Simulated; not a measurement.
ThCuSi in the BaPtSb-type structure

The computed numbers are results of LDA, scalar-relativistic (no spin polarisation) in a plane-wave PAW code at 420 eV, 10×10×8 k-mesh, Gaussian smearing of 0.05 eV. The datasets are the program's generated set soft_2.

```
Th Cu Si
1.0
     4.03617    0.00000    0.00000
    -2.01808    3.49543    0.00000
     0.00000    0.00000    4.07523
Th Cu Si
1 1 1
Direct
  0.00000 0.00000 0.00000
  0.66667 0.33333 0.50000
  0.33333 0.66667 0.50000
```

The cell came from substitution into a structure type; whether the compound takes it is for experiment to say.

The cell above was scaled in volume, and shape and atoms were relaxed at each volume within its symmetry. Energies are counted from the cell above.

The cell is relaxed to zero pressure at this level.

```csv
V (Å³/atom),ΔE (meV/atom),P from the stress (GPa)
18.398,12.22,5.44
18.781,2.82,2.54
19.165,0.00,-0.10
19.548,3.17,-2.52
19.931,11.78,-4.70
```

Do the energies and the pressures agree? Compare −ΔE/ΔV between neighbouring points (1 meV/Å³ = 0.1602 GPa) with the mean of their pressures.

| interval (Å³/atom) | −ΔE/ΔV (GPa) | mean P (GPa) |
| --- | --- | --- |
| 18.40 to 18.78 | 3.9 | 4.0 |
| 18.78 to 19.16 | 1.2 | 1.2 |
| 19.16 to 19.55 | -1.3 | -1.3 |
| 19.55 to 19.93 | -3.6 | -3.6 |
They differ by 0.06 GPa at most.

What do the two routes give for V0, B0 and B0′?

A third-order Birch–Murnaghan fit of the energies: V0 = 19.15 Å³/atom, B0 = 125 GPa, B0′ = 3.7. A polynomial of P in ln V, with B = −dP/d ln V at P = 0: V0 = 19.15 Å³/atom, B0 = 127 GPa, B0′ = 3.7.

B0·V0 = 125.4 GPa × 19.15 Å³ = 14.99 eV/atom sets the scale: near the minimum ΔE ≈ ½ B0 V0 x², with x = V/V0 − 1, and a pressure of 1.3 GPa squeezes the volume by about 1 %. At the ends of the curve: x = −3.9 % predicts 11.5 meV/atom and the run gives 12.2; x = +4.1 % predicts 12.6 meV/atom and the run gives 11.8. Compression costs more and expansion less than the parabola says, since the crystal stiffens as it shrinks; B0′ measures that.

No spin–orbit coupling, a notable omission for heavy elements. The cell is a metal with an odd number of electrons, and spin polarisation wasn't tried.

Wall time of the runs with 3 atoms in the input, where recorded: LDA fixed-volume relaxation (4 runs), 11 to 14 s each; LDA single point, 16 s. They ran on 4 threads (processor not recorded). The times give a sense of scale, and aren't a controlled comparison. The program was a development build.
